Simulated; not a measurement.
Runs of the program on CoS. The structure is cubic, space group Pm-3m (No. 221). Conventional cell: a = 3.110 Å, b = 3.110 Å, c = 3.110 Å, α = 90.00°, β = 90.00°, γ = 90.00°. Co (site symmetry m-3m) is surrounded by 8 S at 2.69 Å. Around S (site symmetry m-3m) lie 8 Co at 2.69 Å. Measurements of this composition are mostly on another form, of space group No. 194.

```tsv
level	spin	U	fixed moment (μB)	gap on the mesh (eV)	pressure (GPa)	moment (μB)
PBEsol+U	collinear, random start	Co d U = 7 eV	-	none	1.7	3.00
PBEsol+U	collinear, ferromagnetic start	Co d U = 4 eV	4	-	(a)	4.00
PBEsol+U	collinear, ferromagnetic start	Co d U = 4 eV	-	none	-7.1	(b)
LDA+U	collinear, ferromagnetic start	Co d U = 5 eV	-	none	-9.8	2.20
```

Alike in all rows: task single point; potentials or basis built-in PAW; cell as given; k mesh 6 × 6 × 6; cutoff (eV) 420; smearing gaussian 0.05 eV.

Question: Fill in the values left out.

Answer: (a) 6.0; (b) 2.25.

Caveats: the magnetic or orbital state may not be the lowest; a cell with one magnetic atom can't hold antiferromagnetic order, which such compounds often take; the PAW data sets come from PBE, with cores solved anew for the run's functional, which leaves a small shift of forces and pressure; the total moment is fixed, so each spin has its own Fermi level (some runs); the thresholds are loose for stress (some runs).

A gap of «none» marks a metal or a gap under the smearing width.

Wall times with 2 atoms in the input: PBEsol+U single point (3 runs), 4.2 to 50 s each; LDA+U single point, 35 s. They ran on 2 threads of Arm Neoverse V2. Launch command: `dft run input.yaml --threads 2 --pin off --max-ram 5632MiB --backend cpu --events-out ev --progress --plain --runs-dir out`. Each time covers all that its run computed. The hosts were shared, so the times are rough. The program was a development build.
